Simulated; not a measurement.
A relaxed cell of Al2InSb3 is given with its symmetry left out. The cell was found from a structure generator's guess, not taken from experiment.

Level of theory: DFT PBE, scalar-relativistic, plane waves, PAW. Cutoff 420 eV, Γ-centred mesh, Gaussian smearing, no spin polarisation.

```xyz
6
Lattice="4.4933 0.0000 0.0000 -2.2467 3.8913 0.0000 0.0000 0.0000 11.0272" Properties=species:S:1:pos:R:3 pbc="T T T"
Al    0.0000    2.5942    4.5332
Al    2.2467    1.2971    0.9729
In    0.0000    0.0000    8.2888
Sb    0.0000    0.0000    0.1228
Sb    0.0000    2.5942    7.2178
Sb    2.2467    1.2971    3.6757
```

Energies over the elements count from the elements' standard structures at the same level, with no fitted energy shifts.

Q: What space group does it have?

A: P3m1 (No. 156), with Al and In ordered on zinc blende sites. Conventional cell: a = 4.493 Å, c = 11.027 Å. Al on its first site is surrounded by 4 Sb at 2.68–2.73 Å; Al on its second site has 4 Sb at 2.70–2.73 Å; In has 4 Sb at 2.81–2.86 Å; Sb on its first site is surrounded by 3 Al at 2.73 Å and 1 In at 2.86 Å; 2 more sites not described.

Q: What is its formation energy per atom?

A: −0.142 eV/atom. It lies below the elements, which doesn't yet make it stable against other compounds or structures.

Q: Is it a metal?

A: No, the gap on the 12×12×4 mesh is 0.44 eV.

The last run used a 12×12×4 mesh (in the run's order of axes) for its 6-atom cell and Gaussian smearing of 0.02 eV. Spin–orbit coupling, which can matter for Sb, is left out. Kohn–Sham gaps at this level usually fall short of measured ones. The missing spin–orbit coupling can work the other way here. Symmetry constrained the relaxation, so the result can be a saddle point.

Wall times with 6 atoms in the input, where recorded: PBE single point, 23 s; PBE cell relaxation (2 runs), 2.2 to 8.3 min each. They ran on one thread of Intel Xeon at 2.5 GHz (Skylake/Cascade Lake). Launch command: `dft run input.yaml --threads 1 --pin off --max-ram 2560MiB --backend cpu --events-out ev --progress --plain --runs-dir out`. This isn't a like-for-like benchmark. The hosts were shared with other jobs. The program was a development build.
